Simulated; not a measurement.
An input:

```yaml
crystal:
  lattice:
    - [-1.6897136908, 1.6897136908, 1.6897136908]
    - [1.6897136908, -1.6897136908, 1.6897136908]
    - [1.6897136908, 1.6897136908, -1.6897136908]
  atoms:
    - { symbol: Ti, position: [0.0, 0.0, 0.0] }
hamiltonian:
  xc: rpbe
  pseudopotentials:
    kind: paw
    paw:
      Ti: "pseudopotentials/Ti.paw"
basis:
  ecutwfc: 420
  fft_grid_basis: typed
kpoints:
  mp_grid: { grid: [15, 15, 15], shift: [0, 0, 0] }
magnetization:
  spin_polarized: false
scf:
  occupations: { method: fermi_dirac, width: 0.1 }
  lower_state_search: "off"
output:
  stress: true
```

and its output:

```
Engine: dft, aarch64-unknown-linux-gnu
Pseudopotentials: kind: paw
Pseudopotential: Ti, paw, valence charge 12, recommended cutoff 420 eV (normal) 
Functional definition: RPBE
  parameter kappa = 0.804
  parameter beta = 0.06672455060314922
  exchange = rpbe_x(kappa = kappa, mu = beta*pi^2/3)
  correlation = pbe_c(beta = beta)
Crystal: 1 atoms, lattice volume = 19.297 Å³
Basis set: ecut = 420 eV, 369 PW (Γ)
Bands: 10, of which v1, the nominal top of the filled ones, is band 6 counted from 1 (5 counted from 0)
Symmetry: 48 space group operations
Space group: Im-3m (ITA 229), of the structure as read, at distance tolerance 2.7e-5 Å
k-points: 120 of 3375
Non-local potential: Ti, projectors of the file, l = 0: 3, l = 1: 2, l = 2: 3, l = 3: 1
PAW form: soft (Blöchl's): semilocal exchange-correlation on the pseudo side does not see the compensation charge
PAW frozen core: Ti, regenerated for the run's functional, and the local potential with it (the file was generated under x = pbe(κ = 0.804, μ = 0.2195149727645171), c = pbe(β = 0.06672455060314922))
PAW one-centre angular grid: Ti, 590 points (default); XC on 64 Gauss nodes
Initial density: superposition of atomic densities (neutral atoms: chi_scale 0, normalization atom), corrected by the library's trained network
Initial wavefunctions: pseudopotential atomic-orbital guess
Functional: x = rpbe, c = pbe(β = 0.06672455060314922)
SCF iter   1: F=—  HF=-2503.930787 eV  |F-HF|=—  |Δ(HF+E_count)|=         —  Δρ=2.70e-3  dr2=1.02e-3  ethr=1.77e-3  ⟨swp⟩=4.4  Hψ=6376  notcnv=0
SCF iter   2: F=—  HF=-2503.930704 eV  |F-HF|=—  |Δ(HF+E_count)|=   8.26e-5  Δρ=1.34e-3  dr2=2.77e-4  ethr=8.52e-6  ⟨swp⟩=2.1  Hψ=2865  notcnv=0
SCF iter   3: F=—  HF=-2503.930675 eV  |F-HF|=—  |Δ(HF+E_count)|=   2.89e-5  Δρ=6.20e-4  dr2=1.62e-5  ethr=2.31e-6  ⟨swp⟩=2.8  Hψ=2046  notcnv=0
SCF iter   4: F=—  HF=-2503.930749 eV  |F-HF|=—  |Δ(HF+E_count)|=   7.37e-5  Δρ=8.46e-5  dr2=1.35e-6  ethr=1.35e-7  ⟨swp⟩=2.0  Hψ=1937  notcnv=0
iter 5 did not close the SCF: its close was put off for the readings that it lacked (scf_convergence_deferred on its scf_iter line)
SCF iter   5: F=-2503.930748 eV  HF=-2503.930748 eV  |F-HF|=7.38e-10  |Δ(HF+E_count)|=   3.98e-7  Δρ=4.78e-6  dr2=3.15e-9  ethr=1.13e-8  ⟨swp⟩=2.5  Hψ=1880  notcnv=0
SCF iter   6: F=-2503.930748 eV  HF=-2503.930748 eV  |F-HF|=5.91e-12  |Δ(HF+E_count)|=   1.31e-9  Δρ=2.44e-7  dr2=2.71e-12  ethr=2.62e-11  ⟨swp⟩=1.3  Hψ=3689  notcnv=0
SCF 1 converged in 6 iterations: F = -2503.930748 eV  dr2 = 2.71e-12
SCF converged after 6 iterations
Free energy (F): -2503.930748 eV
Harris-Foulkes:  -2503.930748 eV  (|F-HF|=5.91e-12)
Internal energy: -2503.842405 eV  (E = F + TS)
E sigma→0 (E₀):  -2503.886577 eV
Entropy (-TS):   -0.088343 eV (-88.343 meV/atom)
Fermi energy:    11.682103 eV
--- Per-component energies (eV) ---
  E_band       = -176.426658
  E_kinetic    = 270.125714
  E_local      = -869.548839  (includes V_loc(G=0)·N_el)
  E_nonlocal   = 7.221877
  E_hartree    = 353.298664
  E_xc         = -96.785232
  E_vxc        = -120.696393  (∫ρ·V_xc dr)
  E_paw        = -1051.622061  (= ΣΔE_a)
  E_vpaw       = -170.126495  (= ΣTr[D̂ρ^β])
  E_aug_tail   = 0.000116  (compensation charges beyond the density's cutoff)
  E_ewald      = -1116.480374
  E_core_change = -0.052270  (= ΣΔE_core)
  E_smearing   = -0.088343  (= −TS)
  E_closure    = 0.000000  (closes the sum)
  Σ components = -2503.930748   (vs F -2503.930748, Δ=0.00e0)
--- Stress (GPa, compression-positive) ---
       -6.662790      -0.000000      -0.000000
        0.000000      -6.662790      -0.000000
        0.000000      -0.000000      -6.662790
  P = ⅓ Tr σ = -6.6628 GPa (-66.628 kbar)
```

Timing: the RPBE equation of state behind this took 1.3 s of wall time on 2 threads (processor not recorded). The program was a development build.
